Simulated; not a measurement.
A trial cell of Zr₄Ge₃Ir, before relaxation:

```cif
data_structure
_symmetry_space_group_name_H-M 'P 1'
_symmetry_Int_Tables_number 1
_cell_length_a 7.6000
_cell_length_b 7.6000
_cell_length_c 5.3100
_cell_angle_alpha 90.000
_cell_angle_beta 90.000
_cell_angle_gamma 60.000
_cell_volume 265.61
loop_
_atom_site_label
_atom_site_type_symbol
_atom_site_fract_x
_atom_site_fract_y
_atom_site_fract_z
_atom_site_occupancy
Zr1 Zr 0.66660 0.66670 0.75000 1
Zr2 Zr 0.23600 0.76400 0.00000 1
Zr3 Zr 0.76400 0.00000 0.00000 1
Zr4 Zr 0.00000 0.23600 0.00000 1
Zr5 Zr 0.76400 0.23600 0.50000 1
Zr6 Zr 0.00000 0.76400 0.50000 1
Zr7 Zr 0.23600 0.00000 0.50000 1
Zr8 Zr 0.33330 0.33340 0.25000 1
Ge1 Ge 0.40000 0.00000 0.00000 1
Ge2 Ge 0.00000 0.60000 0.00000 1
Ge3 Ge 0.60000 0.40000 0.00000 1
Ge4 Ge 0.00000 0.40000 0.50000 1
Ge5 Ge 0.60000 0.00000 0.50000 1
Ge6 Ge 0.40000 0.60000 0.50000 1
Ir1 Ir 0.66660 0.66670 0.25000 1
Ir2 Ir 0.33330 0.33340 0.75000 1
```

These are results of DFT PBE, scalar-relativistic, plane waves, PAW, not measurements. Cutoff 420 eV, Gaussian smearing, Γ-centred meshes. Cell and atoms relax first on a coarse mesh, the cell is then made exact in the group found at 0.06 to 0.08 Å, and last on a converged mesh; the steps can't lower the symmetry of their start. No spin polarisation.

A guess keeps its type if space group and coordination stay and the shape of the cell changes little (axis ratios within about 15 %, angles within 6°); the volume may change.

Question: Does it keep its structure type, or change into something else?

Answer: It keeps its type. The symmetry stays P6_322 (No. 182). The volume per atom grows by 13.3 %, from 16.6 to 18.8 Å³. The shortest distance goes from 2.65 Å (Zr–Ge) to 2.72 Å (Zr–Ir). The ratio c/a of the conventional cell changes by a factor of 0.98. Counting neighbours within 15 % of an atom's shortest distance, the start has Ge 9, Ir 8, Zr 5/8 and the end Ge 9, Ir 8, Zr 5/8.

The last run used a 6×6×6 mesh for its 16-atom cell and Gaussian smearing of 0.10 eV. Spin–orbit coupling, which can matter for Ir, is left out. A structure relaxed within its symmetry needn't be a true minimum. Another cell of the same search, in Pm, lies 92 meV/atom lower, so this cell isn't the stable form at this level.

In counts of neighbours, a slash parts the counts of unlike sites.

Wall times, where recorded: PBE single point (16 atoms), 41 s; PBE cell relaxation (3 runs, 8 to 16 atoms), 70 s to 2.5 min each. They ran on one thread of AMD EPYC 9R45 (Zen 5). Launch command: `dft run input.yaml --threads 1 --pin off --max-ram 2560MiB --backend cpu --events-out ev --progress --plain --runs-dir out`. This isn't a like-for-like benchmark. The hosts were shared with other jobs. The program was a development build.
